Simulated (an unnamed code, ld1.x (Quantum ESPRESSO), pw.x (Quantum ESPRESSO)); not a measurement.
## Pr: does the PAW potential hold in the solid?

ld1.x (Quantum ESPRESSO) 7.5 input, shortened:

```
&input
   title='Pr', zed=59., rel=1, dft='PBESOL', iswitch=3,
   config='[Xe] 4f2 5d1 6s2 6p0'
 /
 &inputp
   pseudotype=3, lpaw=.true., tm=.true., lloc=-1, rcloc=2.50,
   nlcc=.true., new_core_ps=.true., rcore=1.30,
   which_augfun='BESSEL', rmatch_augfun=1.10
 /
8
5S  1  0   2.00   0.00  1.90  2.05  0.0
6S  2  0   2.00   0.00  1.90  2.05  0.0
5P  2  1   6.00   0.00  2.30  2.95  0.0
6P  3  1   0.00   0.00  2.30  2.95  0.0
5D  3  2   1.00   0.00  2.65  3.15  0.0
5D  3  2   0.00   2.60  2.65  3.15  0.0
4F  4  3   2.00   0.00  1.30  1.65  0.0
4F  4  3   0.00   4.45  1.30  1.65  0.0
 &test
   configts(1)='4f2 5s2 5p6 5d1 6s2 6p0'
 /
```

Atomic tests: configuration tests: test run stopped at test 1 of 7 (negative rho); lowest eigenvalue of the overlap operator: -0.29 (p channel); it is negative, so in a basis up to 400 Ry S is not positive definite.

Crystal test: bcc Pr in pw.x 7.5, no spin, 13³ k-points, Fermi–Dirac smearing 0.01 Ry, cutoffs 100/800 Ry. The lattice is a test structure that the element need not adopt, and mesh and smearing are coarse. Spin polarisation and strong correlation are left out, which matters for this element.

pw.x input:

```
&control
  calculation='scf', prefix='x', pseudo_dir='./', outdir='./tmp', tstress=.true., disk_io='low'
/
&system
  ibrav=0, nat=1, ntyp=1, ecutwfc=100, ecutrho=800, nbnd=14,
  occupations='smearing', smearing='fd', degauss=0.01
/
&electrons
  conv_thr=1e-09, mixing_beta=0.4, electron_maxstep=70
/
ATOMIC_SPECIES
Pr 1.0 Pr.UPF
CELL_PARAMETERS angstrom
  -1.74717913 1.74717913 1.74717913
  1.74717913 -1.74717913 1.74717913
  1.74717913 1.74717913 -1.74717913
ATOMIC_POSITIONS crystal
Pr 0.0000 0.0000 0.0000
K_POINTS automatic
13 13 13 0 0 0
```

```bash
pw.x < Pr.scf.in > Pr.scf.out
```

**Question.** How does the run end?

**Answer.** Failed (cdiaghg: S matrix not positive definite). The atomic test gives a lowest overlap eigenvalue of -0.29 in the p channel. The largest radius (3.15 bohr) exceeds half the bond length (2.86 bohr), so the spheres overlap, which is one possible source of error among others. The ghost test of this file was not conclusive. Its overlap operator is not positive definite. Atomic configuration tests: test run stopped at test 1 of 7 (negative rho). The log shows:

```
Message from routine setup:
     using ibrav=0 with symmetry is DISCOURAGED, use correct ibrav instead
     lattice parameter (alat)  =       5.7187  a.u.
     unit-cell volume          =     143.9690 (a.u.)^3
     number of electrons       =        13.00
     number of Kohn-Sham states=           14
     kinetic-energy cutoff     =     100.0000  Ry
     charge density cutoff     =     800.0000  Ry
     scf convergence threshold =      1.0E-09
     Exchange-correlation= SLA  PW   PSX  PSC
     number of k points=    84  Fermi-Dirac smearing, width (Ry)=  0.0100
     iteration #  1     ecut=   100.00 Ry     beta= 0.40
     Error in routine cdiaghg (41):
     S matrix not positive definite
```
